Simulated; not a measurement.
# Two states of CrN

```
Cr N
1.0
     2.14044    2.14044    0.00000
    -2.14044    2.14044    0.00000
     0.00000    0.00000    4.28088
Cr N
2 2
Direct
  0.00000 0.00000 0.00000
  0.50000 0.50000 0.50000
  0.00000 0.00000 0.50000
  0.50000 0.50000 0.00000
```

Level: r2SCAN, with U_eff = 3.86 eV on Cr d (all-electron-ortho-atomic projectors); 500 eV; 7×7×5 Γ-centred mesh; fermi-dirac occupations (width 0.056 eV); the program, fixed geometry.

State A: Cr1 up, Cr2 down (collinear spin). State B: Cr1 up, Cr2 up (collinear spin).

Question: Compare the two self-consistent states.

Answer: State A is lower by 22.2 meV an atom at zero smearing.

```
state  free energy (meV/atom)  largest moment in a small sphere (μB)  net moment (μB/cell)  gap on mesh (eV)  pressure (GPa)  largest force (eV/Å)
    A                     0.0                                   2.59                  0.00              0.84           -12.0                  0.00
    B                    21.8                                   2.69                  6.00              0.10            -8.7                  0.00
```

Origin: a known structure type with other elements, at an estimated volume, so it need not be a known compound. Caveats: atoms or cell far from equilibrium; another magnetic order, which this cell may not hold, can open a gap; the gap is not wide against the smearing.

Two timed runs behind this (inputs of 4 atoms) needed 24 s of wall time each, on one thread (processor not recorded). The program was a development build.
